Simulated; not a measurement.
Which functional gives which lattice for YbZn?

Starting cell:

```
CELL_PARAMETERS angstrom
3.62900 0.00000 0.00000
0.00000 3.62900 0.00000
0.00000 0.00000 3.62900
ATOMIC_POSITIONS crystal
Yb 0.00000 0.00000 0.00000
Zn 0.50000 0.50000 0.50000
```

Plane waves and PAW, scalar-relativistic (no spin–orbit coupling), 8×8×8 k-mesh. No spin polarisation. In the setting of the table the starting cell (space group Pm-3m) has 3.629 × 3.629 × 3.629 Å. Each functional was followed to zero pressure by scaling the cell, shape and atoms held, then fitted over four more volumes within ±4 % of it.

Order the functionals by equilibrium volume, smallest first.
A. LDA
B. revPBE
C. BLYP
D. revPBE + D4
E. r2SCAN + D4

A (20.38 Å³/atom), E (21.98 Å³/atom), D (22.60 Å³/atom), B (24.00 Å³/atom), C (24.45 Å³/atom).

What are the cells and stiffnesses?


| functional | V0 (Å³/atom) | cell | B0 (GPa) | B′ from the pressures | gap on the mesh | cutoff (eV) |
| --- | --- | --- | --- | --- | --- | --- |
| LDA | 20.38 | 3.441 × 3.441 × 3.441 Å | 59 | 4.5 | zero (metallic on this mesh) | 420 |
| BLYP | 24.45 | 3.657 × 3.657 × 3.657 Å | 37 | 4.8 | zero (metallic on this mesh) | 420 |
| revPBE + D4 | 22.60 | 3.562 × 3.562 × 3.562 Å | 44 | 4.5 | zero (metallic on this mesh) | 420 |
| revPBE | 24.00 | 3.634 × 3.634 × 3.634 Å | 39 | 4.6 | zero (metallic on this mesh) | 420 |
| r2SCAN + D4 | 21.98 | 3.529 × 3.529 × 3.529 Å | 51 | 4.3 | zero (metallic on this mesh) | 500 |

The volumes span 20.0 %, from LDA to BLYP, and the stiffness falls as the cell grows. Adding D4 to revPBE pulls the cell in by 5.8 %.

Caveats: the cell was built on a prototype listed for this compound, which may not be its ambient form; without a Hubbard U or exact exchange f levels lie too near the Fermi level, so a zero gap can be false.

Points behind the fit for r2SCAN + D4:

```tsv
V (Å³/atom)	E − Emin (meV/atom)	P (GPa)
21.099	6.13	2.30
21.539	1.50	1.10
21.978	0.00	0.02
22.418	1.31	-0.96
22.857	5.16	-1.83
```

All five functionals describe a soft metal, and the bulk modulus falls without exception as the volume grows, from 59 GPa in LDA to 37 GPa in BLYP. A larger cell dilutes the valence electrons that hold the lattice together and so lowers its resistance to compression. LDA's small cell fits its usual overbinding, which gradient corrections reduce. BLYP lies at the other end, probably because its correlation part does not recover the uniform electron gas, a poor starting point for a metal.

The contraction that D4 brings to revPBE suggests sizeable attraction between polarisable ion cores, though a pairwise correction may overstate it where conduction electrons screen. Plain revPBE returns almost to the starting edge, 3.634 against 3.629 Å. If that edge is a measured one, the match may owe something to weak binding offsetting other errors, and does not show that dispersion is negligible. Without a plain r2SCAN row, the compactness of r2SCAN + D4 cannot be divided between the functional and its dispersion term.

Time and hardware: 30 of the runs behind this (inputs of 2 atoms) took 1.2 to 4.7 s of wall time each (median 1.7 s), on 4 threads of Arm Neoverse N1. For example: LDA single point (6 runs), 1.2 to 1.7 s each; BLYP single point (6 runs), 1.6 to 1.8 s each; revPBE single point (6 runs), 1.4 to 2.3 s each. Launch command: `dft run input.yaml --threads 4 --pin off --max-ram 6144MiB --backend cpu --events-out ev --progress --plain --runs-dir out`. Each time covers all that its run computed. The hosts were shared, and the program was a development build.
